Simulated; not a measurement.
# GeTe: relaxing the structure by PAW

Where does GeTe settle (cell and atoms relaxed from the given volume), by PAW?

Method: DFT r²SCAN, scalar-relativistic.

## (1) The system as given

The structure is trigonal, space group R3m (No. 160). Conventional cell: a = 4.189 Å, b = 4.189 Å, c = 11.037 Å, α = 90.00°, β = 90.00°, γ = 120.00°. Around Ge (site symmetry 3m) lie 3 Te at 2.81 Å. Around Te (site symmetry 3m) lie 3 Ge at 2.81 Å.

Coordinates:

```cif
data_structure
_symmetry_space_group_name_H-M 'P 1'
_symmetry_Int_Tables_number 1
_cell_length_a 4.4028
_cell_length_b 4.4028
_cell_length_c 4.4028
_cell_angle_alpha 56.813
_cell_angle_beta 56.813
_cell_angle_gamma 56.813
_cell_volume 55.91
loop_
_atom_site_label
_atom_site_type_symbol
_atom_site_fract_x
_atom_site_fract_y
_atom_site_fract_z
_atom_site_occupancy
Ge1 Ge 0.00778 0.00778 0.00778 1
Te1 Te 0.47122 0.47122 0.47122 1
```

The cell is one relaxed in the Materials Project, used as it stands.

Atoms are numbered in the order of the input: Ge1, Te2.

## (2) PAW with frozen cores

File input.yaml:

```yaml
crystal:
  lattice:
    - [2.0944933972, 1.2092563267, 3.6790257848]
    - [-2.0944933972, 1.2092563267, 3.6790257848]
    - [0.0, -2.4185126534, 3.6790257848]
  atoms:
    - { symbol: Ge, position: [0.00777681, 0.00777681, 0.00777681] }
    - { symbol: Te, position: [0.47122319, 0.47122319, 0.47122319] }
kpoints:
  mp_grid: { grid: [7, 7, 7] }
scf:
  occupations: { method: fermi_dirac, width: 0.02 }
hamiltonian:
  xc: r2scan
  pseudopotentials: { kind: paw }
output:
  forces: true
  stress: true
  efg: { contact_densities: true }
  write_density: true
  write_potential: true
  elf: true
  volumetric_format: npy
relax:
  f_tol: 0.005
  max_steps: 80
  cell: {}
```

Started as:

```bash
$ dft run input.yaml --threads 2 --pin off --max-ram 8192MiB --backend cpu --events-out ev --progress --plain --runs-dir out
```

Log:

```text
Te: output.efg is read without spin–orbit coupling, which moves field gradients at and beside such atoms by some per cent and up to a factor of two; PAW files take it under magnetization.noncollinear and magnetization.spin_orbit
Engine: dft
Pseudopotentials: kind: paw
Pseudopotential: Ge, paw, valence charge 14, recommended cutoff 500 eV (meta_gga)
Pseudopotential: Te, paw, valence charge 16, recommended cutoff 500 eV (meta_gga)
Functional definition: r2SCAN
  parameter k0 = 0.174
  parameter k1 = 0.065
  parameter a1 = 4.9479
  exchange = r2scan_x(k0 = k0, k1 = k1, a1 = a1)
  correlation = r2scan_c
Crystal: 2 atoms, lattice volume = 55.909 Å³
Basis set: ecut = 500 eV, 1411 PW (Γ), exchange–correlation on 144×144×144 points (64 copies of the dense FFT grid, shifted against one another)
Bands: 19, of which v1, the nominal top of the filled ones, is band 15 counted from 1 (14 counted from 0)
Symmetry: 6 space group operations
Space group: R3m (ITA 160), of the structure as read, at distance tolerance 3.8e-5 Å
k-points: 44 of 343 (time reversal used)
Non-local potential: Ge, projectors of the file, l = 0: 2, l = 1: 2, l = 2: 3, l = 3: 1
Non-local potential: Te, projectors of the file, l = 0: 2, l = 1: 2, l = 2: 2, l = 3: 2
PAW form: soft (Blöchl's): semilocal exchange-correlation on the pseudo side does not see the compensation charge
PAW frozen core: Ge, regenerated for the run's functional (the file was generated under x = pbe(κ = 0.804, μ = 0.2195149727645171), c = pbe(β = 0.06672455060314922))
PAW frozen core: Te, regenerated for the run's functional (the file was generated under x = pbe(κ = 0.804, μ = 0.2195149727645171), c = pbe(β = 0.06672455060314922))
PAW one-centre angular grid: Ge, 590 points (default); XC on 160 Gauss nodes
PAW one-centre angular grid: Te, 590 points (default); XC on 160 Gauss nodes
Initial density: superposition of atomic densities (neutral atoms: chi_scale 0, normalization atom), corrected by the library's trained network
Initial wavefunctions: pseudopotential atomic-orbital guess
Functional: x = r2scan, c = r2scan; τ floored in thin density (d = 2e-4 eV/Å³)
SCF iter   1: F=—  HF=-11297.787188 eV  |F-HF|=—  |Δ(HF+E_count)|=         —  Δρ=4.79e-3  dr2=1.06e-2  dr2_τ=1.08e-3  ethr=1.77e-3  ⟨swp⟩=6.1  Hψ=4369  notcnv=0
preconditioner: auto → none  [insulator: Δε(μ)=0.787 eV  Ē_g=9.607 eV  σ=0.020 eV  W_gap=1.00  n_scr=14 (ndim 8)  ℏωp=15.7 eV  f_vac=0.009  D(μ)=0.00/eV (n_scr^D=0)  ε∞_Penn≈3.7]
SCF iter   2: F=—  HF=-11297.793100 eV  |F-HF|=—  |Δ(HF+E_count)|=   5.91e-3  Δρ=1.65e-3  dr2=1.78e-3  dr2_τ=3.06e-5  ethr=3.53e-5  ⟨swp⟩=3.0  Hψ=1964  notcnv=0
SCF iter   3: F=—  HF=-11297.793117 eV  |F-HF|=—  |Δ(HF+E_count)|=   1.75e-5  Δρ=9.22e-4  dr2=2.35e-4  dr2_τ=7.62e-6  ethr=5.92e-6  ⟨swp⟩=2.0  Hψ=1449  notcnv=0
SCF iter   4: F=—  HF=-11297.793288 eV  |F-HF|=—  |Δ(HF+E_count)|=   1.71e-4  Δρ=3.61e-4  dr2=4.33e-5  dr2_τ=1.22e-6  ethr=7.83e-7  ⟨swp⟩=3.0  Hψ=1498  notcnv=0
SCF iter   5: F=—  HF=-11297.793312 eV  |F-HF|=—  |Δ(HF+E_count)|=   2.43e-5  Δρ=5.84e-5  dr2=9.42e-7  dr2_τ=6.91e-8  ethr=1.44e-7  ⟨swp⟩=2.0  Hψ=1056  notcnv=0
SCF iter   6: F=-11297.793313 eV  HF=-11297.793313 eV  |F-HF|=3.02e-8  |Δ(HF+E_count)|=   8.90e-7  Δρ=1.04e-5  dr2=3.32e-8  dr2_τ=1.81e-9  ethr=3.33e-10  ⟨swp⟩=9.7  Hψ=5641  notcnv=0
SCF 1 converged in 6 iterations: F = -11297.793313 eV  dr2 = 3.32e-8
relax step   1: F+E_penalty+E_count = -11297.79331313 eV  Δ(F+E_penalty+E_count) = +0.000e0 eV  max|allowed force component| = 1.483e-3 eV/Å  Δτ_max = 0.0000 Å  P = +0.025 GPa  Ω = 55.909 Å³  (6 SCF iters, dr2 threshold 1.00e-7 eV, accepted)
Crystal: 2 atoms, lattice volume = 55.952 Å³
Initial density: handed on by an earlier stage of this run
Initial wavefunctions: those handed on with the density
iter 1 solved again at ethr=5.45e-9 eV; its pass at ethr=3.10e-3 eV (dr2=1.63e-6 eV) is discarded
SCF iter   1: F=—  HF=-11297.793307 eV  |F-HF|=—  |Δ(HF+E_count)|=         —  Δρ=4.28e-5  dr2=1.66e-6  dr2_τ=3.67e-6  ethr=5.45e-9  ⟨swp⟩=3.0  Hψ=5383  notcnv=0
preconditioner: auto → none  [insulator: Δε(μ)=0.805 eV  Ē_g=9.602 eV  σ=0.020 eV  W_gap=1.00  n_scr=14 (ndim 8)  ℏωp=15.7 eV  f_vac=0.011  D(μ)=0.00/eV (n_scr^D=0)  ε∞_Penn≈3.7]
SCF iter   2: F=—  HF=-11297.793317 eV  |F-HF|=—  |Δ(HF+E_count)|=   9.08e-6  Δρ=2.16e-5  dr2=4.04e-7  dr2_τ=8.02e-9  ethr=5.45e-9  ⟨swp⟩=2.8  Hψ=1394  notcnv=0
SCF iter   3: F=—  HF=-11297.793317 eV  |F-HF|=—  |Δ(HF+E_count)|=   1.68e-8  Δρ=1.19e-5  dr2=6.46e-8  dr2_τ=1.07e-9  ethr=1.35e-9  ⟨swp⟩=2.4  Hψ=1130  notcnv=0
SCF iter   4: F=-11297.793317 eV  HF=-11297.793317 eV  |F-HF|=2.22e-9  |Δ(HF+E_count)|=   5.81e-8  Δρ=2.44e-6  dr2=2.28e-9  dr2_τ=6.22e-11  ethr=3.11e-11  ⟨swp⟩=6.7  Hψ=5018  notcnv=0
SCF 2 converged in 4 iterations: F = -11297.793317 eV  dr2 = 2.28e-9
relax step   2: F+E_penalty+E_count = -11297.79331658 eV  Δ(F+E_penalty+E_count) = -3.453e-6 eV  max|allowed force component| = 5.175e-3 eV/Å  Δτ_max = 0.0001 Å  P = -0.006 GPa  Ω = 55.952 Å³  energy of the carried Pulay correction = -7.795e-6 eV  (4 SCF iters, dr2 threshold 9.34e-9 eV, accepted)
Crystal: 2 atoms, lattice volume = 55.977 Å³
iter 1 solved again at ethr=2.59e-9 eV; its pass at ethr=3.10e-3 eV (dr2=7.77e-7 eV) is discarded
SCF iter   1: F=—  HF=-11297.793309 eV  |F-HF|=—  |Δ(HF+E_count)|=         —  Δρ=4.19e-5  dr2=7.31e-7  dr2_τ=8.25e-6  ethr=2.59e-9  ⟨swp⟩=3.0  Hψ=5386  notcnv=0
preconditioner: auto → none  [insulator: Δε(μ)=0.803 eV  Ē_g=9.601 eV  σ=0.020 eV  W_gap=1.00  n_scr=14 (ndim 8)  ℏωp=15.7 eV  f_vac=0.011  D(μ)=0.00/eV (n_scr^D=0)  ε∞_Penn≈3.7]
SCF iter   2: F=—  HF=-11297.793318 eV  |F-HF|=—  |Δ(HF+E_count)|=   9.62e-6  Δρ=2.54e-5  dr2=1.92e-7  dr2_τ=2.84e-9  ethr=2.44e-9  ⟨swp⟩=2.0  Hψ=1320  notcnv=0
SCF iter   3: F=—  HF=-11297.793318 eV  |F-HF|=—  |Δ(HF+E_count)|=   6.66e-8  Δρ=6.46e-6  dr2=3.32e-8  dr2_τ=3.56e-10  ethr=6.41e-10  ⟨swp⟩=2.0  Hψ=1276  notcnv=0
SCF iter   4: F=—  HF=-11297.793318 eV  |F-HF|=—  |Δ(HF+E_count)|=   6.27e-9  Δρ=1.80e-6  dr2=2.58e-9  dr2_τ=5.74e-11  ethr=1.11e-10  ⟨swp⟩=2.0  Hψ=1276  notcnv=0
SCF iter   5: F=-11297.793318 eV  HF=-11297.793318 eV  |F-HF|=2.04e-10  |Δ(HF+E_count)|=   1.04e-9  Δρ=9.47e-7  dr2=5.95e-10  dr2_τ=1.17e-11  ethr=5.58e-12  ⟨swp⟩=7.9  Hψ=4314  notcnv=0
SCF 3 converged in 5 iterations: F = -11297.793318 eV  dr2 = 5.95e-10
relax step   3: F+E_penalty+E_count = -11297.79331832 eV  Δ(F+E_penalty+E_count) = -1.738e-6 eV  max|allowed force component| = 2.029e-3 eV/Å  Δτ_max = 0.0008 Å  P = -0.005 GPa  Ω = 55.977 Å³  energy of the carried Pulay correction = -1.225e-5 eV  (5 SCF iters, dr2 threshold 1.67e-9 eV, accepted)
Initial wavefunctions: pseudopotential atomic-orbital guess (no wavefunctions were taken with the density)
iter 1 solved again at ethr=1.46e-7 eV; its pass at ethr=3.10e-3 eV (dr2=4.39e-5 eV) is discarded
SCF iter   1: F=—  HF=-11297.793324 eV  |F-HF|=—  |Δ(HF+E_count)|=         —  Δρ=2.27e-5  dr2=6.06e-9  dr2_τ=7.44e-10  ethr=1.46e-7  ⟨swp⟩=3.9  Hψ=6777  notcnv=0
eigensolver tolerance schedule: the retry pair's looser diagonalisation over-reported the residual by 7250.48 of it (diagonalisation noise at 0.52 of the residual, at the tolerance the schedule requests for it); recorded, not acted on — ethr = c·dr2/N_el stays at c = 1.0e-1
SCF iter   2: F=—  HF=-11297.793327 eV  |F-HF|=—  |Δ(HF+E_count)|=   3.14e-6  Δρ=1.13e-5  dr2=1.39e-9  dr2_τ=1.65e-8  ethr=2.02e-11  ⟨swp⟩=3.0  Hψ=1714  notcnv=0
SCF iter   3: F=—  HF=-11297.793328 eV  |F-HF|=—  |Δ(HF+E_count)|=   6.39e-7  Δρ=2.08e-6  dr2=2.68e-10  dr2_τ=5.38e-10  ethr=4.62e-12  ⟨swp⟩=2.0  Hψ=1056  notcnv=0
SCF iter   4: F=-11297.793328 eV  HF=-11297.793328 eV  |F-HF|=1.55e-10  |Δ(HF+E_count)|=   2.24e-8  Δρ=2.12e-7  dr2=1.14e-11  dr2_τ=4.27e-12  ethr=1.00e-12  ⟨swp⟩=5.1  Hψ=4229  notcnv=0
SCF 4 converged in 4 iterations: F = -11297.793328 eV  dr2 = 1.14e-11
relax step   4: F+E_penalty+E_count = -11297.79332811 eV  Δ(F+E_penalty+E_count) = -9.786e-6 eV  max|allowed force component| = 2.032e-3 eV/Å  Δτ_max = 0.0000 Å  P = -0.005 GPa  Ω = 55.977 Å³  stress off target by 7.25e-3 GPa  SCF on the basis re-selected at this cell (its energy is not comparable with the rows above)  (4 SCF iters)
basis re-selected at this cell: Δ(F+E_penalty+E_count) = -9.786e-6 eV, ΔP = +0.000 GPa vs the last step (what re-selecting the basis moved, of the pressure what is left beyond the Pulay correction that the steps carried, after the strain that the cell walked since its last selection, with what the two solves' SCF thresholds leave and, on support functions, any second-order correction that the steps lacked; it is no measure of the basis error at this ecutwfc). This SCF's stress stands 7.25e-3 GPa from its target on what of the cell is left free (relax.cell.stress_tol is 5.00e-2 GPa) and its largest allowed force component is 2.03e-3 eV/Å (relax.f_tol is 5.00e-3 eV/Å): within both
SCF converged after 4 iterations
Free energy (F): -11297.793328 eV
Harris-Foulkes:  -11297.793328 eV  (|F-HF|=1.55e-10)
Internal energy: -11297.793328 eV  (E = F + TS)
E sigma→0 (E₀):  -11297.793328 eV
Fermi energy:    9.055605 eV
--- Per-component energies (eV) ---
  E_band       = -428.629860
  E_kinetic    = 288.879052
  E_local      = -3608.136088  (includes V_loc(G=0)·N_el)
  E_nonlocal   = 104.905152
  E_hartree    = 1830.636444
  E_xc         = -183.586657
  E_vxc        = -178.677993  (∫ρ·V_xc dr)
  E_paw        = -6715.496991  (= ΣΔE_a)
  E_vpaw       = -707.561342  (= ΣTr[D̂ρ^β])
  E_aug_tail   = -0.000021  (compensation charges beyond the density's cutoff)
  E_vtau       = 10.688475  (kinetic-family band-sum trace: ∫τ·v_τ [+ j·A + Jᵃ·Aᵃ] dr)
  E_ewald      = -3014.193308
  E_core_change = -0.800910  (= ΣΔE_core)
  E_smearing   = -0.000000  (= −TS)
  E_closure    = 0.000000  (closes the sum)
  Σ components = -11297.793328   (vs F -11297.793328, Δ=0.00e0)
--- Forces (eV/Å), atoms counted from 1 ---
  atom   1  Ge     0.00000000    -0.00000000     0.00203100
  atom   2  Te     0.00000000     0.00000000    -0.00203237
  max |Σ_I F_I| component: 1.38e-6 eV/Å
--- Stress (GPa, compression-positive) ---
       -0.007245      -0.000000      -0.000000
       -0.000000      -0.007245       0.000000
       -0.000000       0.000000       0.000039
  P = ⅓ Tr σ = -0.0048 GPa (-0.048 kbar)
--- Band table (eV; the first three rows and the last of 44) ---
  k-point 0: bands = ["-29.1669", "-29.1669", "-29.1471", "-29.1471", "-29.1388", "-16.7495", "-16.7495", "-16.7355", "-16.7355", "-16.7297", "-4.9065", "3.7142", "6.7108", "6.8688", "6.8688", "11.3153", "12.0439", "12.0439", "15.1518"]
  k-point 1: bands = ["-29.1669", "-29.1665", "-29.1472", "-29.1471", "-29.1385", "-16.7500", "-16.7492", "-16.7356", "-16.7356", "-16.7293", "-4.6900", "2.8279", "6.5980", "6.7917", "7.3630", "11.0710", "11.5992", "11.6420", "14.5141"]
  k-point 2: bands = ["-29.1669", "-29.1654", "-29.1473", "-29.1471", "-29.1379", "-16.7512", "-16.7485", "-16.7359", "-16.7358", "-16.7283", "-4.0765", "1.1568", "6.5662", "6.6482", "7.9543", "10.1691", "10.6878", "10.7233", "15.1799"]
  k-point 43: bands = ["-29.1671", "-29.1666", "-29.1464", "-29.1462", "-29.1380", "-16.7516", "-16.7505", "-16.7347", "-16.7343", "-16.7287", "-3.5340", "0.0285", "5.4365", "6.6830", "8.0665", "10.3502", "10.4469", "12.2358", "16.2301"]
--- Relaxed structure (3 steps of the walk, 3 accepted, 1 SCFs on fresh bases) ---
  F+E_penalty+E_count = -11297.79332811 eV   max|allowed force component| = 2.032e-3 eV/Å   (the final SCF, on the basis selected at the relaxed cell)
  cell:  # Å, volume = 55.9771 Å³
    - [2.0940902736701146, 1.209023583210818, 3.6849288081621387]
    - [-2.0940902736701146, 1.209023583210818, 3.6849288081621387]
    - [-1.076369297881475e-33, -2.418047166421636, 3.6849288081621387]
  atoms:
    - { symbol: Ge, position: [0.007836511440318602, 0.007836511440318602, 0.007836511440318602] }
    - { symbol: Te, position: [0.47116348855968143, 0.47116348855968143, 0.47116348855968143] }
```

Run time: 26 s. Hardware: 2 threads of Arm Neoverse V1, shared host; peak memory 0.62 GiB.

Relaxation path:

```tsv
step	energy from step 1 (eV/cell)	largest force component (eV/Å)	pressure (GPa)	volume (Å³)
1	0.0000	0.0015	0.03	55.91
2	0.0000	0.0052	-0.01	55.95
3	0.0000	0.0020	-0.01	55.98
4	0.0000	0.0020	0.00	55.98
```

Step 1 is the start. Step 4 repeats the geometry before on a plane-wave basis chosen anew for that cell, so the energy can jump there without any move; the table keeps such jumps.

| input's cell | before | after | change |
| --- | --- | --- | --- |
| a (Å) | 4.403 | 4.407 | +0.1 % |
| b (Å) | 4.403 | 4.407 | +0.1 % |
| c (Å) | 4.403 | 4.407 | +0.1 % |
| α (°) | 56.81 | 56.73 | -0.08° |
| β (°) | 56.81 | 56.73 | -0.08° |
| γ (°) | 56.81 | 56.73 | -0.08° |
| volume (Å³/atom) | 27.95 | 27.99 | +0.1 % |

The fields are shown in the conventional cell, carried over from the run's grid by interpolation.

Density in the ac plane at y = 0.000 (fractional), which holds Ge and Te.

Values in e/Å³, 12 rows by 6 columns:
```
 0.61  0.30  0.21  0.23  0.21  0.30
 0.05  0.08  0.18  0.28  0.18  0.08
 0.02  0.03  0.09  0.15  0.09  0.03
 0.14  0.12  0.13  0.18  0.13  0.12
 4.05  0.79  0.21  0.11  0.21  0.79
11.85  1.66  0.19  0.06  0.19  1.66
 0.33  0.20  0.09  0.08  0.09  0.20
 0.03  0.05  0.13  0.23  0.13  0.05
 0.02  0.06  0.21  0.37  0.21  0.06
 0.04  0.06  0.18  0.30  0.18  0.06
 0.40  0.21  0.09  0.08  0.09  0.21
51.75  1.41  0.14  0.06  0.14  1.41
```
Columns run along a and rows up along c, over one cell in 6 and 12 even steps from the bottom left corner. Atoms in the plane (fractional): Ge at (0.00, 0.99), Te at (0.00, 0.53).

ELF in the same plane.

Values, 12 rows by 6 columns:
```
0.31 0.39 0.54 0.59 0.54 0.39
0.08 0.19 0.56 0.60 0.56 0.19
0.02 0.04 0.17 0.30 0.17 0.04
0.47 0.34 0.32 0.40 0.32 0.34
0.22 0.48 0.54 0.22 0.54 0.48
0.05 0.41 0.55 0.06 0.55 0.41
0.71 0.62 0.17 0.20 0.17 0.62
0.05 0.06 0.31 0.47 0.31 0.06
0.02 0.12 0.54 0.69 0.54 0.12
0.06 0.11 0.56 0.65 0.56 0.11
0.59 0.55 0.17 0.28 0.17 0.55
0.09 0.34 0.32 0.11 0.32 0.34
```
Columns run along a and rows up along c, over one cell in 6 and 12 even steps from the bottom left corner. Atoms in the plane (fractional): Ge at (0.00, 0.99), Te at (0.00, 0.53).

Both are smooth fields of the valence electrons: close to the nuclei they are not physical.

Outside the cores ELF peaks at 0.72 beside Te, off the lines to its neighbours, 1.3 Å from Te; 0.70 on the Te–Ge line, 1.3 Å from Te; 0.65 beside Ge, off the lines to its neighbours, 1.2 Å from Ge.

## (3) Outcome

| quantity | value |
| --- | --- |
| cell | a = 4.407 Å, b = 4.407 Å, c = 4.407 Å, α = 56.73°, β = 56.73°, γ = 56.73° |
| volume | 27.989 Å³/atom |
| energy gained | 0.0 meV/atom |
| accepted moves | 2 |
| space group | R3m → R3m |

In words: By PAW the volume changes by +0.1 % in 2 moves, and the energy falls by 0.0 meV/atom.
